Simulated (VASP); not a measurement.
# GaP (F-43m) in VASP: a series of runs

One crystal, GaP, is run at these levels: PBEsol; tasks: relaxation of cell and atoms.

All numbers are computed with VASP 6.6.1; they aren't measurements. Logs are shortened: lines on timing, memory, paths and dates and some standing lists are left out, and cuts for length are marked.

**1. The structure**

Symmetry: F-43m, No. 216, cubic system. The conventional cell has a = 5.451 Å, b = 5.451 Å, c = 5.451 Å, α = 90.00°, β = 90.00°, γ = 90.00°. Around Ga (site symmetry -43m) lie 4 P at 2.36 Å. P (site symmetry -43m) has 4 Ga at 2.36 Å as nearest neighbours.

The cell was built by a generator and needn't be a form met in nature.

**2. Relaxation of cell and atoms, PBEsol**

The input, INCAR:

```
SYSTEM = GaP
PREC     = Accurate       ! precision mode
ENCUT    = 600            ! plane-wave cutoff, eV
EDIFF    = 1E-6           ! SCF threshold, eV
ISMEAR   = 0              ! smearing method
SIGMA    = 0.03           ! smearing width, eV
LREAL    = .FALSE.        ! projectors in reciprocal space
LASPH    = .TRUE.         ! aspherical terms in the spheres
NELM     = 80             ! most SCF steps
ALGO     = Normal         ! electronic algorithm
ISIF     = 3              ! what is computed and relaxed
LWAVE    = .FALSE.        ! write WAVECAR
LCHARG   = .FALSE.        ! write CHGCAR
GGA      = PS             ! functional
IBRION   = 2              ! ionic algorithm
NSW      = 90             ! ionic steps
EDIFFG   = -0.01          ! ionic threshold
```

The input, KPOINTS:

```
Automatic mesh
0
G
  8 8 8
  0 0 0
```

The input, POSCAR:

```
GaP
1.0
    0.0000000000      2.7252500000      2.7252500000
    2.7252500000      0.0000000000      2.7252500000
    2.7252500000      2.7252500000      0.0000000000
Ga P
1 1
Direct
    0.0000000000      0.0000000000      0.0000000000
    0.2500000000      0.2500000000      0.2500000000
```

Potentials or basis: VASP PAW PBE potentials, release 64 (Ga_d, P).

Launch:

```
> cat potpaw_PBE.64/Ga_d/POTCAR potpaw_PBE.64/P/POTCAR > POTCAR
> mpirun -np 1 vasp_std > vasp.out
```

OUTCAR:

```text
SYSTEM = GaP
   PREC = Accurate
   ENCUT = 600
   EDIFF = 1E-6
   ISMEAR = 0
   LREAL = .FALSE.
   LASPH = .TRUE.
   NELM = 80
   ISIF = 3
   GGA = PS
   IBRION = 2
   NSW = 90
   EDIFFG = -0.01

 ion  position               nearest neighbor table
   1  0.000  0.000  0.000-   2 2.36   2 2.36   2 2.36   2 2.36
   2  0.250  0.250  0.250-   1 2.36   1 2.36   1 2.36   1 2.36

  LATTYP: Found a face centered cubic cell.
 ALAT       =     5.4505000000

  Lattice vectors:

 A1 = (   0.0000000000,   2.7252500000,   2.7252500000)
 A2 = (   2.7252500000,   0.0000000000,   2.7252500000)
 A3 = (   2.7252500000,   2.7252500000,   0.0000000000)

Analysis of symmetry for initial positions (statically):
=====================================================================
 Subroutine PRICEL returns:
 Original cell was already a primitive cell.

 Routine SETGRP: Setting up the symmetry group for a
 face centered cubic supercell.

 Subroutine GETGRP returns: Found 24 space group operations
 (whereof 24 operations were pure point group operations)
 out of a pool of 48 trial point group operations.

The static configuration has the point symmetry T_d .

Analysis of symmetry for dynamics (positions and initial velocities):
=====================================================================
 Subroutine PRICEL returns:
 Original cell was already a primitive cell.

 Routine SETGRP: Setting up the symmetry group for a
 face centered cubic supercell.

 Subroutine GETGRP returns: Found 24 space group operations
 (whereof 24 operations were pure point group operations)
 out of a pool of 48 trial point group operations.

The dynamic configuration has the point symmetry T_d .

 Subroutine INISYM returns: Found 24 space group operations
 (whereof 24 operations are pure point group operations),
 and found     1 'primitive' translations

----------------------------------------------------------------------------------------

                                     Primitive cell

  volume of cell :      40.4808

  direct lattice vectors                    reciprocal lattice vectors
     0.000000000  2.725250000  2.725250000    -0.183469406  0.183469406  0.183469406
     2.725250000  0.000000000  2.725250000     0.183469406 -0.183469406  0.183469406
     2.725250000  2.725250000  0.000000000     0.183469406  0.183469406 -0.183469406

  length of vectors
     3.854085511  3.854085511  3.854085511     0.317778334  0.317778334  0.317778334

  position of ions in fractional coordinates (direct lattice)
     0.000000000  0.000000000  0.000000000
     0.250000000  0.250000000  0.250000000

  ion indices of the primitive-cell ions
   primitive index   ion index
                 1           1
                 2           2

----------------------------------------------------------------------------------------

 KPOINTS: Automatic mesh

Automatic generation of k-mesh.
 Grid dimensions read from file:
 generate k-points for:    8    8    8

 Generating k-lattice:

  Cartesian coordinates                     Fractional coordinates (reciprocal lattice)
    -0.022933676  0.022933676  0.022933676     0.125000000  0.000000000  0.000000000
     0.022933676 -0.022933676  0.022933676     0.000000000  0.125000000  0.000000000
     0.022933676  0.022933676 -0.022933676     0.000000000  0.000000000  0.125000000

  Length of vectors
     0.039722292  0.039722292  0.039722292

  Shift w.r.t. Gamma in fractional coordinates (k-lattice)
     0.000000000  0.000000000  0.000000000

 Subroutine IBZKPT returns following result:
 ===========================================

 Found     29 irreducible k-points:

 Following reciprocal coordinates:
            Coordinates               Weight
  0.000000  0.000000  0.000000      1.000000
  0.125000  0.000000  0.000000      8.000000
  0.250000  0.000000  0.000000      8.000000
  0.375000  0.000000  0.000000      8.000000
  0.500000  0.000000  0.000000      4.000000
  0.125000  0.125000  0.000000      6.000000
[... 16 lines left out ...]
  0.500000  0.250000  0.125000     48.000000
 -0.375000  0.250000  0.125000     24.000000
 [... further k-points ...]
   k-points           NKPTS =     29   k-points in BZ     NKDIM =     29   number of bands    NBANDS=     13
   number of dos      NEDOS =    301   number of ions     NIONS =      2
   total plane-waves  NPLWV =  32768
   dimension x,y,z NGX =    32 NGY =   32 NGZ =   32
   dimension x,y,z NGXF=    64 NGYF=   64 NGZF=   64
   ions per type =               1   1
   NGX,Y,Z   is equivalent  to a cutoff of  13.80, 13.80, 13.80 a.u.
   NGXF,Y,Z  is equivalent  to a cutoff of  27.61, 27.61, 27.61 a.u.
 SYSTEM =  GaP
   PREC   = accura    normal or accurate (medium, high low for compatibility)
   ISTART =      0    job   : 0-new  1-cont  2-samecut
   ICHARG =      2    charge: 1-file 2-atom 10-const
   ISPIN  =      1    spin polarized calculation?
   LNONCOLLINEAR =      F non collinear calculations
   LSORBIT =      F    spin-orbit coupling
   LASPH  =      T    aspherical Exc in radial PAW
   ENCUT  =  600.0 eV  44.10 Ry    6.64 a.u.   7.70  7.70  7.70*2*pi/ulx,y,z
   NELM   =     80;   NELMIN=  2; NELMDL= -5     # of ELM steps
   EDIFF  = 0.1E-05   stopping-criterion for ELM
   LREAL  =      F    real-space projection
   EDIFFG = -.1E-01   stopping-criterion for IOM
   NSW    =     90    number of steps for IOM
   IBRION =      2    ionic relax: 0-MD 1-quasi-New 2-CG
   NFREE  =      1    steps in history (QN), initial steepest desc. (CG)
   ISIF   =      3    stress and relaxation
   ISYM   =      2    0-nonsym 1-usesym 2-fastsym
   POTIM  = 0.5000    time-step for ionic-motion
   TEBEG  =    0.0;   TEEND  =   0.0 temperature during run
   PSTRESS=    0.0 pullay stress
   NELECT =      18.0000    total number of electrons
   NUPDOWN=      -1.0000    fix difference up-down
   EMIN   =  10.00;   EMAX   =-10.00  energy-range for DOS
   EFERMI =   0.00;   METHOD = LEGACY
   ISMEAR =     0;   SIGMA  =   0.03  broadening in eV -4-tet -1-fermi 0-gaus
   EFERMI_NEDOS =   21; number of points for ismear=-14 and -15
   IALGO  =     38    algorithm
   IMIX   =      4    mixing-type and parameters
     AMIX     =   0.40;   BMIX     =  1.00
     AMIX_MAG =   1.60;   BMIX_MAG =  1.00
  volume/ion in A,a.u.               =      20.24       136.59
  Fermi-wavevector in a.u.,A,eV,Ry     =   1.249538  2.361284 21.243377  1.561344
  Thomas-Fermi vector in A             =   2.383574
   LORBIT       =      0    0 simple, 1 ext, 2 COOP (PROOUT), +10 PAW based schemes
   GGA     = PS    functional components
   LHFCALC =     F    Hartree Fock is set to
   AEXX    =    0.0000 exact exchange contribution
   IVDW    =     0    specifies the selected vdW correction
   LEPSILON=     F    determine dielectric tensor
   LRPA    =     F    only Hartree local field effects (RPA)
 conjugate gradient relaxation of ions
 non-spin polarized calculation
 Gauss-broadening in eV      SIGMA  =   0.03
  energy-cutoff  :      600.00
  volume of cell :       40.48
 maximum number of plane-waves:      1365
   NGX = 15   NGY = 15   NGZ = 15

--------------------------------------- Ionic step        1  -------------------------------------------

 number of electron      18.0000003 magnetization

 Free energy of the ion-electron system (eV)
  ---------------------------------------------------
  ext. energy  EPLUGINS =         0.00000000
  ---------------------------------------------------
  free energy    TOTEN  =        -9.92055553 eV

  energy without entropy =       -9.92055553  energy(sigma->0) =       -9.92055553

------------------------ aborting loop because EDIFF is reached ----------------------------------------

  FORCE on cell =-STRESS in cart. coord.  units (eV):
  Direction    XX          YY          ZZ          XY          YZ          ZX
  --------------------------------------------------------------------------------------
  -------------------------------------------------------------------------------------
  Total       -0.1619797     -0.1619797     -0.1619797     -0.0000000      0.0000000     -0.0000000
  in kB       -6.4109470     -6.4109470     -6.4109470     -0.0000000      0.0000000     -0.0000000
  external PRESSURE =      -6.4109470 kB  Pullay stress =       0.0000000 kB
[... 57 lines left out ...]
  energy  without entropy=       -9.9209680999  energy(sigma->0) =       -9.92096810

--------------------------------------- Ionic step        3  -------------------------------------------

 number of electron      18.0000006 magnetization

 Free energy of the ion-electron system (eV)
  ---------------------------------------------------
  ext. energy  EPLUGINS =         0.00000000
  ---------------------------------------------------
  free energy    TOTEN  =        -9.92115721 eV

  energy without entropy =       -9.92115721  energy(sigma->0) =       -9.92115721

 E-fermi :   4.8414     XC(G=0): -10.0553

 val. band max:        4.6457692664   @ k =   0.0000   0.0000   0.0000
 cond. band min:       6.1468775506   @ k =   0.5000   0.5000   0.0000
 fundamental gap:      1.5011082842
 Fermi energy:         4.8414271967

 k-point     1 :       0.0000    0.0000    0.0000
  band No.  band energies     occupation
      1      -9.9088      2.00000
      2      -9.9088      2.00000
      3      -9.9088      2.00000
      4      -9.8057      2.00000
      5      -9.8057      2.00000
      6      -7.9354      2.00000
      7       4.6458      2.00000
      8       4.6458      2.00000
      9       4.6458      2.00000
     10       6.4582      0.00000
     11       8.4705      0.00000
     12       8.4705      0.00000
     13       8.4705      0.00000
[... 353 lines left out ...]
 k-point    24 :      -0.3750    0.2500    0.1250
  band No.  band energies     occupation
      1     -10.0000      2.00000
      2      -9.8770      2.00000
      3      -9.8643      2.00000
      4      -9.8113      2.00000
      5      -9.7982      2.00000
      6      -5.4051      2.00000
      7      -1.8637      2.00000
      8       1.3771      2.00000
      9       2.6631      2.00000
     10       8.0610      0.00000
     11       8.8339      0.00000
     12      11.0770      0.00000
     13      12.5057      0.00000

 [... further k-points ...]

------------------------ aborting loop because EDIFF is reached ----------------------------------------

  FORCE on cell =-STRESS in cart. coord.  units (eV):
  Direction    XX          YY          ZZ          XY          YZ          ZX
  --------------------------------------------------------------------------------------
  -------------------------------------------------------------------------------------
  Total       -0.0082516     -0.0082516     -0.0082516     -0.0000000     -0.0000000     -0.0000000
  in kB       -0.3290562     -0.3290562     -0.3290562     -0.0000000     -0.0000000     -0.0000000
  external PRESSURE =      -0.3290562 kB  Pullay stress =       0.0000000 kB
[... 17 lines left out ...]
  FREE ENERGIE OF THE ION-ELECTRON SYSTEM (eV)
  ---------------------------------------------------
  free  energy   TOTEN  =        -9.9211572072 eV

  energy  without entropy=       -9.9211572072  energy(sigma->0) =       -9.92115721

 reached required accuracy - stopping structural energy minimisation
```

Wall time 53 s (1 thread of Intel Xeon Platinum 8375C at 2.90GHz (Ice Lake), shared host); peak memory 0.19 GiB.

Results:

```
Free energy                            : -9.9212 eV
Relaxed volume                         : 20.09 Å³/atom
Relaxed cell                           : a = 3.844 Å, b = 3.844 Å, c = 3.844 Å, α = 60.00°, β = 60.00°, γ = 60.00°
Space group after relaxing (to 0.05 Å) : F-43m (No. 216)
Energy gained by relaxing              : 0.3 meV/atom
Ionic steps                            : 3
Pressure after relaxing                : 0.0 GPa
Band gap on the k mesh                 : 1.50 eV, indirect (least direct gap 1.81 eV)
```

The path:
| step | energy change (eV) | largest force (eV/Å) | pressure (GPa) | volume (Å³) |
| --- | --- | --- | --- | --- |
| 1 | 0.0000 | 0.0000 | -0.64 | 40.48 |
| 2 | -0.0004 | 0.0000 | 0.43 | 40.01 |
| 3 | -0.0006 | 0.0000 | -0.03 | 40.18 |

Final structure:
```
Ga P
1.0
     0.00000    2.71842    2.71842
     2.71842    0.00000    2.71842
     2.71842    2.71842    0.00000
Ga P
1 1
Direct
  0.00000 0.00000 0.00000
  0.25000 0.25000 0.25000
```

Levels at points of the mesh, in eV from the valence-band top:
```
           k point  band 7  band 8  band 9  band 10  band 11  band 12
(0.00, 0.00, 0.00)    0.00    0.00    0.00     1.81     3.82     3.82
(0.50, 0.00, 0.00)   -6.74   -1.14   -1.14     1.61     4.65     4.65
(0.50, 0.50, 0.00)   -6.84   -2.74   -2.74     1.50     1.71    10.61
```

Caveat: the PAW data sets were made with another functional, which shifts forces and pressure a little. PBEsol gaps usually lie below the measured ones, often by a third to a half.

**3. Relaxation of cell and atoms, PBEsol**

This run uses another cell than the first one, of 20.09 Å³/atom, 0.992 times its volume.

INCAR: that of step 2 with these lines changed.

```diff
@@ -3,3 +3,3 @@
 ENCUT    = 600            ! plane-wave cutoff, eV
-EDIFF    = 1E-6           ! SCF threshold, eV
+EDIFF    = 1E-7           ! SCF threshold, eV
 ISMEAR   = 0              ! smearing method
@@ -16,2 +16,2 @@
 NSW      = 90             ! ionic steps
-EDIFFG   = -0.01          ! ionic threshold
+EDIFFG   = -0.005         ! ionic threshold
```

KPOINTS is that of step 2.

The input, POSCAR:

```
GaP                                     
1.0
   -0.0000000000      2.7184163015      2.7184163015
    2.7184163015      0.0000000000      2.7184163015
    2.7184163015      2.7184163015     -0.0000000000
  Ga              P             
     1     1
Direct
     0.0000000000000000    0.0000000000000000    0.0000000000000000
     0.2500000000000000    0.2500000000000000    0.2500000000000000
```

Potentials or basis: VASP PAW PBE potentials, release 64 (Ga_d, P).

Launch:

```
> cat potpaw_PBE.64/Ga_d/POTCAR potpaw_PBE.64/P/POTCAR > POTCAR
> mpirun -np 1 vasp_std > vasp.out
```

It took 30 s on 1 thread of Intel Xeon Platinum 8375C at 2.90GHz (Ice Lake), shared host; peak memory 0.17 GiB.

Results (log left out):

```
Free energy             : -9.9211 eV
Pressure after relaxing : 0.0 GPa
Band gap on the k mesh  : 1.50 eV, indirect (least direct gap 1.81 eV)
```

Final structure:
```
Ga P
1.0
     0.00000    2.71842    2.71842
     2.71842    0.00000    2.71842
     2.71842    2.71842    0.00000
Ga P
1 1
Direct
  0.00000 0.00000 0.00000
  0.25000 0.25000 0.25000
```

Levels at points of the mesh, in eV from the valence-band top:
```tsv
k point	band 6	band 7	band 8	band 9	band 10	band 11	band 12	band 13
(0.00, 0.00, 0.00)	-12.58	0.00	0.00	0.00	1.81	3.82	3.82	3.82
(0.50, 0.00, 0.00)	-10.47	-6.74	-1.14	-1.14	1.61	4.65	4.65	8.10
(0.50, 0.50, 0.00)	-9.54	-6.84	-2.74	-2.74	1.50	1.71	10.61	10.61
```

Caveat: the relaxation stopped at its first step, so nothing moved; the PAW data sets were made with another functional, which shifts forces and pressure a little.
